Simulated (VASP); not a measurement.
Runs of VASP 6.6.1 on SrTe. All rows change the cell; the cell of one of them follows. The structure is orthorhombic, space group Immm (No. 71). The conventional cell has a = 4.709 Å, b = 4.774 Å, c = 6.706 Å, α = 90.00°, β = 90.00°, γ = 90.00°. Sr (site symmetry mmm) is surrounded by 6 Te at 3.35 Å. Te (site symmetry mmm) has 6 Sr at 3.35 Å as nearest neighbours. The cell was built by a generator and needn't be a form met in nature.

```csv
level,cell,k mesh,smearing,exchange at q = 0,grid for exact exchange (PRECFOCK),screening parameter,gap on the mesh (eV),pressure (GPa)
PBE,shear_xy strain -1.4%,6 × 6 × 6,fermi-dirac 0.02 eV,-,-,-,1.71,0.3
PBE,uniaxial_x strain +2.9%,6 × 6 × 6,fermi-dirac 0.02 eV,-,-,-,(c),-0.5
HSE06,uniaxial_z strain -2.7%,4 × 4 × 4,gaussian 0.01 eV,truncated,Normal,0.2079 1/A,2.39,0.9
HSE06,uniaxial_x strain +2.9%,4 × 4 × 4,gaussian 0.01 eV,truncated,Normal,0.2079 1/A,(b),(a)
```

Alike in all rows: task single point; potentials or basis VASP PAW PBE potentials, release 64 (Sr_sv, Te); no spin polarisation; cutoff (eV) 520.

Q: Fill in the values left out.

A: (a) -1.0; (b) 2.56; (c) 1.81.

Caveats: spin-orbit coupling is left out, which moves the levels of the heavy elements; the PAW data sets were made with another functional, which shifts forces and pressure a little (some runs).

A k mesh can miss the band edges, and the runs leave out spin-orbit coupling on Sr, Te.

Wall times with 2 atoms in the input: PBE single point (2 runs), 23 to 49 s each; HSE06 single point (2 runs), 10 to 15 min each. They ran on one MPI rank of AMD EPYC 9R45 (Zen 5). Launch command: `mpirun -np 1 vasp_std > vasp.out`. This isn't a like-for-like benchmark. The hosts were shared with other jobs, which can slow a run.
